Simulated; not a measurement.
Computed with an electronic-structure code, DFT PBE, scalar-relativistic, plane waves, PAW. All cells share a 420 eV cutoff and Γ-centred k meshes spaced about 0.3 Å⁻¹ or finer (0.25 for metals, 2π included). No spin polarisation in the final relaxations.

These are static total energies at zero pressure. All come from trial cells, and lower structures may exist.

**Question.** These unrelaxed guesses for Na₂ZnCu₄ are each relaxed within their symmetry. Order them by the energy at which they end, lowest first.
A.

Space group P6/mmm (No. 191). a = 5.054 Å, b = 5.054 Å, c = 5.726 Å, α = 90.00°, β = 90.00°, γ = 120.00°
```tsv
atom	site	symmetry	x	y	z
Na	2c	-6m2	0.3333	0.6667	0.0000
Zn	1b	6/mmm	0.0000	0.0000	0.5000
Cu	3g	mmm	0.5000	0.0000	0.5000
Cu	1a	6/mmm	0.0000	0.0000	0.0000
```

B.

Space group P6/mmm (No. 191). a = 4.322 Å, b = 4.322 Å, c = 7.278 Å, α = 90.00°, β = 90.00°, γ = 120.00°
```csv
atom,site,symmetry,x,y,z
Na,2e,6mm,0.0000,0.0000,0.8247
Zn,1b,6/mmm,0.0000,0.0000,0.5000
Cu,2d,-6m2,0.3333,0.6667,0.5000
Cu,2c,-6m2,0.3333,0.6667,0.0000
```

C.

Space group P-6m2 (No. 187). a = 3.822 Å, b = 3.822 Å, c = 8.685 Å, α = 90.00°, β = 90.00°, γ = 120.00°
```csv
atom,site,symmetry,x,y,z
Na,2i,3m.,0.6667,0.3333,0.7519
Zn,1f,-6m2,0.6667,0.3333,0.5000
Cu,2h,3m.,0.3333,0.6667,0.7612
Cu,2g,3m.,0.0000,0.0000,0.7949
```

D.

Space group P6/mmm (No. 191). a = 4.458 Å, b = 4.458 Å, c = 7.168 Å, α = 90.00°, β = 90.00°, γ = 120.00°
| atom | site | symmetry | x | y | z |
| --- | --- | --- | --- | --- | --- |
| Na | 2c | -6m2 | 0.3333 | 0.6667 | 0.0000 |
| Zn | 1a | 6/mmm | 0.0000 | 0.0000 | 0.0000 |
| Cu | 3g | mmm | 0.5000 | 0.0000 | 0.5000 |
| Cu | 1b | 6/mmm | 0.0000 | 0.0000 | 0.5000 |

**Answer.** C (ends in P6/mmm, 0 meV/atom), D (ends in P6/mmm, 47 meV/atom), A (ends in P6/mmm, 57 meV/atom), B (ends in P6/mmm, 94 meV/atom). Even the lowest end lies +0.14 eV/atom against the elements.

The k mesh leaves some 4 meV/atom of noise in the energy of each metallic cell. Cells relaxed within their symmetry can be saddle points. Some structure types and database cells were kept out of the candidates from the start, so a known form may be missing.

Timing: 8 of the runs behind this (inputs of 7 atoms; 1 unconverged or failed) lasted 28 s to 2.9 min of wall time each (median 48 s), on one thread of Arm Neoverse V2. Launch command: `dft run input.yaml --threads 1 --pin off --max-ram 2560MiB --backend cpu --events-out ev --progress --plain --runs-dir out`. The hosts were shared with other jobs. The program was a development build.
